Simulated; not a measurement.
input.yaml

```yaml
crystal:
  lattice:
    - [0.0, 1.7877482896, 1.7877482896]
    - [1.7877482896, 0.0, 1.7877482896]
    - [1.7877482896, 1.7877482896, 0.0]
  atoms:
    - { symbol: Cr, position: [0.0, 0.0, 0.0] }
hamiltonian:
  xc: pbe
  pseudopotentials:
    kind: paw
    paw:
      Cr: "pseudopotentials/Cr.paw"
basis:
  ecutwfc: 420
  fft_grid_basis: typed
kpoints:
  mp_grid: { grid: [17, 17, 17], shift: [0, 0, 0] }
magnetization:
  spin_polarized: false
scf:
  occupations: { method: fermi_dirac, width: 0.1 }
  lower_state_search: "off"
output:
  stress: true
  write_density: true
  write_potential: true
  elf: true
  volumetric_format: npy
```

Output

```
Engine: dft, x86_64-unknown-linux-gnu
Pseudopotentials: kind: paw
Pseudopotential: Cr, paw, valence charge 14, recommended cutoff 420 eV (normal) 
Functional definition: PBE
  parameter kappa = 0.804
  parameter beta = 0.06672455060314922
  exchange = pbe_x(kappa = kappa, mu = beta*pi^2/3)
  correlation = pbe_c(beta = beta)
Crystal: 1 atoms, lattice volume = 11.427 Å³
Basis set: ecut = 420 eV, 229 PW (Γ)
Bands: 11, of which v1, the nominal top of the filled ones, is band 7 counted from 1 (6 counted from 0)
Symmetry: 48 space group operations
Space group: Fm-3m (ITA 225), of the structure as read, at distance tolerance 2.3e-5 Å
k-points: 165 of 4913
Non-local potential: Cr, projectors of the file, l = 0: 3, l = 1: 2, l = 2: 3, l = 3: 1
PAW form: soft (Blöchl's): semilocal exchange-correlation on the pseudo side does not see the compensation charge
PAW one-centre angular grid: Cr, 590 points (default); XC on 64 Gauss nodes
Initial density: superposition of atomic densities (neutral atoms: chi_scale 0, normalization atom), corrected by the library's trained network
Initial wavefunctions: pseudopotential atomic-orbital guess
Functional: x = pbe(κ = 0.804, μ = 0.2195149727645171), c = pbe(β = 0.06672455060314922)
SCF iter   1: F=—  HF=-3377.356768 eV  |F-HF|=—  |Δ(HF+E_count)|=         —  Δρ=7.24e-3  dr2=3.96e-3  ethr=1.77e-3  ⟨swp⟩=3.9  Hψ=8829  notcnv=0
SCF iter   2: F=—  HF=-3377.356381 eV  |F-HF|=—  |Δ(HF+E_count)|=   3.87e-4  Δρ=4.01e-3  dr2=8.90e-4  ethr=2.83e-5  ⟨swp⟩=2.9  Hψ=4395  notcnv=0
SCF iter   3: F=—  HF=-3377.356120 eV  |F-HF|=—  |Δ(HF+E_count)|=   2.61e-4  Δρ=1.57e-3  dr2=8.04e-5  ethr=6.36e-6  ⟨swp⟩=3.0  Hψ=3216  notcnv=0
SCF iter   4: F=—  HF=-3377.356159 eV  |F-HF|=—  |Δ(HF+E_count)|=   3.94e-5  Δρ=1.96e-4  dr2=8.11e-7  ethr=5.75e-7  ⟨swp⟩=1.0  Hψ=1815  notcnv=0
iter 5 did not close the SCF: its close was put off for the readings that it lacked (scf_convergence_deferred on its scf_iter line)
SCF iter   5: F=-3377.356160 eV  HF=-3377.356160 eV  |F-HF|=3.97e-9  |Δ(HF+E_count)|=   9.87e-7  Δρ=1.54e-5  dr2=5.56e-9  ethr=5.79e-9  ⟨swp⟩=2.4  Hψ=2863  notcnv=0
SCF iter   6: F=-3377.356160 eV  HF=-3377.356160 eV  |F-HF|=6.82e-12  |Δ(HF+E_count)|=   5.33e-9  Δρ=6.31e-7  dr2=1.14e-11  ethr=3.97e-11  ⟨swp⟩=3.9  Hψ=8344  notcnv=0
SCF 1 converged in 6 iterations: F = -3377.356160 eV  dr2 = 1.14e-11
SCF converged after 6 iterations
Free energy (F): -3377.356160 eV
Harris-Foulkes:  -3377.356160 eV  (|F-HF|=6.82e-12)
Internal energy: -3377.300736 eV  (E = F + TS)
E sigma→0 (E₀):  -3377.328448 eV
Entropy (-TS):   -0.055424 eV (-55.424 meV/atom)
Fermi energy:    19.440375 eV
--- Per-component energies (eV) ---
  E_band       = -139.063004
  E_kinetic    = 344.471996
  E_local      = -1168.138729  (includes V_loc(G=0)·N_el)
  E_nonlocal   = 79.355167
  E_hartree    = 512.234823
  E_xc         = -140.331958
  E_vxc        = -179.076055  (∫ρ·V_xc dr)
  E_paw        = -1195.354063  (= ΣΔE_a)
  E_vpaw       = -240.145306  (= ΣTr[D̂ρ^β])
  E_aug_tail   = 0.000347  (compensation charges beyond the density's cutoff)
  E_ewald      = -1809.538318
  E_smearing   = -0.055424  (= −TS)
  E_closure    = 0.000000  (closes the sum)
  Σ components = -3377.356160   (vs F -3377.356160, Δ=0.00e0)
--- Stress (GPa, compression-positive) ---
       10.415859       0.000000       0.000000
       -0.000000      10.415859      -0.000000
       -0.000000      -0.000000      10.415859
  P = ⅓ Tr σ = 10.4159 GPa (104.159 kbar)
--- Band table (eV; the first three rows and the last of 165) ---
  k-point 0: bands = ["-52.0435", "-22.8182", "-22.8182", "-22.8182", "11.7574", "18.9705", "18.9705", "18.9705", "20.8422", "20.8422", "39.4608"]
  k-point 1: bands = ["-52.0367", "-22.8518", "-22.8224", "-22.8224", "11.9029", "18.8990", "19.0203", "19.0203", "20.8137", "20.8137", "39.5191"]
  k-point 2: bands = ["-52.0171", "-22.9476", "-22.8344", "-22.8344", "12.3259", "18.7093", "19.1468", "19.1468", "20.7543", "20.7543", "39.4727"]
  k-point 164: bands = ["-51.7734", "-23.4682", "-23.4080", "-23.1611", "16.3836", "17.6104", "17.9962", "20.5906", "22.4081", "28.9421", "30.2445"]
```

Command:

```sh
dft run input.yaml --threads 1 --pin off --max-ram 3584MiB --backend cpu --events-out ev --progress --plain --runs-dir out
```

On 1 thread of Intel(R) Xeon(R) Platinum 8259CL CPU @ 2.50GHz (Skylake/Cascade Lake) (shared host) this took about 3.1 s of wall time and 2.9 s of CPU time.
